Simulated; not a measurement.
## Ta₅Si₃ at a changed volume: Coordination and 181Ta quadrupole coupling

Cell: a structure deposited in the COD, relaxed with PBE at fixed cell and then changed (volume scaled by 1.04, ions relaxed).

Space group I4/mcm (No. 140); a = 6.6028, c = 12.0292 Å.

```
site  Wyckoff  site symmetry       x       y       z
 Ta1      16l            ..m  0.1647  0.6647  0.1501
 Ta9       4c          4/m..  0.0000  0.0000  0.0000
Si11       4a            422  0.0000  0.0000  0.2500
Si13       8h           m.2m  0.8698  0.3698  0.5000
```

One atom of each set is listed; the run and its k-mesh use a cell of 16 atoms with edges of 7.61, 7.61, 7.61 Å.

Level of theory: DFT, PBE, plane waves and PAW, scalar-relativistic, 420 eV cutoff, Γ-centred 8×8×8 k-points, Fermi–Dirac smearing 0.05 eV.

Q(181Ta) = 3170 mb.

Task: Order the Ta environments from the weakest to the strongest quadrupole coupling.
A. Ta9: 6 Si at 2.59–3.01 Å, 8 Ta at 3.06 Å
B. Ta1: 5 Si at 2.63–2.74 Å, 6 Ta at 2.88–3.24 Å; also 5 Ta at 3.49–3.61 Å

Result: B (712 MHz, η = 0.75), A (922 MHz, η = 0.00).

An axis of threefold or higher order runs through Ta9, so V_zz lies along it and η is zero.

The run finds no gap above 0.1 eV (a metal, or nearly one), so the gradients can move by 10 % or more with the k-mesh. Without spin–orbit coupling the gradients at and beside Ta can be off by some per cent, at some sites by more. With these PAW files V_zz is typically within 2 to 3 % of all-electron values, but misses above 10 % occur on Ta.

The run behind this (16 atoms in its input) needed 54 s of wall time on 4 threads of Intel Xeon Platinum 8488C (Sapphire Rapids), with a peak memory of 1.8 GiB. The command was `dft run input.yaml --threads 4 --pin off --max-ram 8192MiB --backend cpu --events-out ev --progress --plain --runs-dir out`. The host was shared, so the time is rough. The program was a development build.
